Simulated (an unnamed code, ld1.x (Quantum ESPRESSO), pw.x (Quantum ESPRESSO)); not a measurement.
**beryllium: does the PAW potential hold in the solid?**

ld1.x (Quantum ESPRESSO) 7.5 input, shortened:

```
&input
   title='Be', zed=4., rel=1, dft='PBE', iswitch=3,
   config='[He] 2s1 2p0 3d-2'
 /
 &inputp
   pseudotype=3, lpaw=.true., tm=.true., lloc=-1, rcloc=3.50,
   nlcc=.false.,
   which_augfun='PSQ', rmatch_augfun=0.70
 /
5
1S  1  0   2.00   0.00  0.65  0.85  0.0
2S  2  0   1.00   0.00  0.65  0.85  0.0
2P  2  1   0.00   0.00  3.50  4.55  0.0
2P  2  1   0.00   0.75  3.50  4.55  0.0
3D  3  2  -2.00   0.35  3.00  3.80  0.0
 &test
   configts(1)='1s2 2s1 2p0'
 /
```

Crystal test: sc Be in pw.x 7.5, no spin, 15³ k-points, Fermi–Dirac smearing 0.01 Ry, cutoffs 170/900 Ry. The lattice is a test structure that the element need not adopt, and mesh and smearing are coarse.

pw.x input:

```
&control
  calculation='scf', prefix='x', pseudo_dir='./', outdir='./tmp', tstress=.true., disk_io='low'
/
&system
  ibrav=0, nat=1, ntyp=1, ecutwfc=170, ecutrho=900, nbnd=9,
  occupations='smearing', smearing='fd', degauss=0.01
/
&electrons
  conv_thr=1e-09, mixing_beta=0.4, electron_maxstep=70
/
ATOMIC_SPECIES
Be 1.0 Be.UPF
CELL_PARAMETERS angstrom
  2.16429985 0.00000000 0.00000000
  0.00000000 2.16429985 0.00000000
  0.00000000 0.00000000 2.16429985
ATOMIC_POSITIONS crystal
Be 0.0000 0.0000 0.0000
K_POINTS automatic
15 15 15 0 0 0
```

```bash
pw.x < Be.scf.in > Be.scf.out
```

Task: How does the run end?

Result: Failed: no self-consistency to 1e-9 Ry within 70 iterations. The largest radius (4.55 bohr) exceeds half the bond length (2.04 bohr), so the spheres overlap, which is one possible source of error among others. Atomic configuration tests: test run stopped at test 4 of 7 (negative rho), 3 before it not solved. The log shows:

```
     number of electrons       =         4.00
     number of Kohn-Sham states=            9
     kinetic-energy cutoff     =     170.0000  Ry
     charge density cutoff     =     900.0000  Ry
     scf convergence threshold =      1.0E-09
     Exchange-correlation= SLA  PW   PBX  PBC
     number of k points=   120  Fermi-Dirac smearing, width (Ry)=  0.0100
     iteration #  1     ecut=   170.00 Ry     beta= 0.40
     c_bands:  1 eigenvalues not converged
     c_bands:  1 eigenvalues not converged
     total energy              =     -27.95254761 Ry
     estimated scf accuracy    <       0.52800299 Ry
     iteration #  2     ecut=   170.00 Ry     beta= 0.40
     total energy              =     -27.96108748 Ry
     estimated scf accuracy    <       0.17168797 Ry
     iteration #  3     ecut=   170.00 Ry     beta= 0.40
     total energy              =     -28.26429020 Ry
     estimated scf accuracy    <       2.18436559 Ry
     iteration #  4     ecut=   170.00 Ry     beta= 0.40
     total energy              =     -29.17282481 Ry
     estimated scf accuracy    <     322.19715564 Ry
     [... 62 iterations left out ...]
     iteration # 67     ecut=   170.00 Ry     beta= 0.40
     negative rho (up, down):  1.422E+00 0.000E+00
     total energy              =     -29.04969531 Ry
     estimated scf accuracy    <     538.91680889 Ry
     iteration # 68     ecut=   170.00 Ry     beta= 0.40
     negative rho (up, down):  3.333E+00 0.000E+00
     total energy              =     -28.38600819 Ry
     estimated scf accuracy    <     436.92507809 Ry
     iteration # 69     ecut=   170.00 Ry     beta= 0.40
     negative rho (up, down):  2.427E+00 0.000E+00
     total energy              =     -28.98677888 Ry
     estimated scf accuracy    <     399.00044738 Ry
     iteration # 70     ecut=   170.00 Ry     beta= 0.40
     negative rho (up, down):  2.356E+00 0.000E+00
     total energy              =     -28.94319688 Ry
     estimated scf accuracy    <     455.73340651 Ry
     convergence NOT achieved after  70 iterations: stopping
```
